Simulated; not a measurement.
## Structure relaxation of CaC₂

The calculation used an electronic-structure code, DFT PBE, scalar-relativistic, plane waves, PAW. Cutoff 420 eV, Γ-centred k mesh, Gaussian smearing, no spin polarisation in the final step.

A relaxed cell is given with its space group left out.

```yaml
crystal:
  lattice:
    - [0.00000, 2.83263, 2.83263]
    - [2.83263, 0.00000, 2.83263]
    - [2.83263, 2.83263, 0.00000]
  atoms:
    - { symbol: Ca, position: [0.00000, 0.00000, 0.00000] }
    - { symbol: C, position: [0.25000, 0.25000, 0.25000] }
    - { symbol: C, position: [0.75000, 0.75000, 0.75000] }
```

Energies over the elements count from the elements' standard structures at the same level, with no empirical corrections.

Q: What space group does it have?

A: Fm-3m (No. 225). Conventional cell: a = 5.665 Å. Around Ca lie 8 C at 2.45 Å; C is coordinated by 4 Ca at 2.45 Å and 6 C at 2.83 Å.

Q: What is its formation energy per atom?

A: 2.51 eV/atom.

Q: Is it a metal?

A: Yes, bands cross the Fermi level on the 14×14×14 mesh.

The final run used a 14×14×14 mesh on its 3-atom cell and 0.10 eV smearing. For metals, differences of a few meV/atom aren't resolved. The cell came from a trial start, so CaC₂ may not exist in this structure.

Cost: 2 runs of about 0.21 core-minutes in all, on Intel Xeon Platinum 8581C (Emerald Rapids) (shared hosts).